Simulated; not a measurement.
LuNi₂Si₂ (ThCr2Si2-type structure)

Level of theory: DFT, r²SCAN, scalar-relativistic, collinear spin; plane waves to 500 eV with PAW datasets, 10×10×10 k-mesh, Gaussian smearing of 0.05 eV. The datasets are the program's generated set soft_2.

```
Lu Ni Si
1.0
    -1.94267    1.94267    4.72437
     1.94267   -1.94267    4.72437
     1.94267    1.94267   -4.72437
Lu Ni Si
1 2 2
Direct
  0.00000 0.00000 0.00000
  0.75000 0.25000 0.50000
  0.25000 0.75000 0.50000
  0.37462 0.37462 0.00000
  0.62538 0.62538 0.00000
```

The start was a prototype's sites filled with these elements; the Crystallography Open Database holds the compound in this structure.

Magnetic state: weakly polarised, site spin moments Ni 0.06 μB.

Q: Which orbitals carry the states at the Fermi level, and how many states are there?

A: Within 0.1 eV of it: Ni 3d 50 %, Si 3p 23 %, Lu 5d 22 % (shares among the projected shells). The density of states at the Fermi level is about 2.9 states/eV per cell, averaged over 0.3 eV.

Density of states (tetrahedra, averaged over 0.3 eV; states/eV per cell of 5 atoms; energy in eV from the Fermi level):

```json
{"E (eV)": "-6.70", "DOS": "0.0"}
{"E (eV)": "-6.40", "DOS": "0.2"}
{"E (eV)": "-6.10", "DOS": "1.2"}
{"E (eV)": "-5.80", "DOS": "2.4"}
{"E (eV)": "-5.50", "DOS": "2.2"}
{"E (eV)": "-5.20", "DOS": "2.7"}
{"E (eV)": "-4.90", "DOS": "8.1"}
{"E (eV)": "-4.60", "DOS": "40.3"}
{"E (eV)": "-4.30", "DOS": "2.7"}
{"E (eV)": "-4.00", "DOS": "4.2"}
{"E (eV)": "-3.70", "DOS": "5.2"}
{"E (eV)": "-3.40", "DOS": "5.0"}
{"E (eV)": "-3.10", "DOS": "10.2"}
{"E (eV)": "-2.80", "DOS": "6.6"}
{"E (eV)": "-2.50", "DOS": "7.5"}
{"E (eV)": "-2.20", "DOS": "8.4"}
{"E (eV)": "-1.90", "DOS": "10.1"}
{"E (eV)": "-1.60", "DOS": "4.6"}
{"E (eV)": "-1.30", "DOS": "3.1"}
{"E (eV)": "-1.00", "DOS": "2.0"}
{"E (eV)": "-0.70", "DOS": "2.8"}
{"E (eV)": "-0.40", "DOS": "4.1"}
{"E (eV)": "-0.10", "DOS": "3.2"}
{"E (eV)": "0.20", "DOS": "2.2"}
{"E (eV)": "0.50", "DOS": "1.8"}
{"E (eV)": "0.80", "DOS": "1.5"}
{"E (eV)": "1.10", "DOS": "1.3"}
{"E (eV)": "1.40", "DOS": "0.9"}
{"E (eV)": "1.70", "DOS": "0.9"}
{"E (eV)": "2.00", "DOS": "0.8"}
{"E (eV)": "2.30", "DOS": "0.7"}
{"E (eV)": "2.60", "DOS": "2.0"}
{"E (eV)": "2.90", "DOS": "2.0"}
{"E (eV)": "3.20", "DOS": "2.3"}
{"E (eV)": "3.50", "DOS": "2.3"}
{"E (eV)": "3.80", "DOS": "3.2"}
{"E (eV)": "4.10", "DOS": "3.3"}
```

These numbers lack spin–orbit coupling. The run wasn't fully tested for a lower electronic state. So small a moment in a metal hangs on mesh and smearing, and semilocal functionals can overstate it, so the real crystal may have none. Site moments are of spin, integrated over atomic spheres.

Run time: the run behind this (5 atoms in its input, 2 SCF iterations) took 2 min of wall time on 4 threads of Arm Neoverse V1, with a peak memory of 1.6 GiB. Command: `dft run input.yaml --threads 4 --pin off --max-ram 8192MiB --backend cpu --events-out ev --progress --plain --runs-dir out`. The host was shared, so the time is rough. The program was a development build.
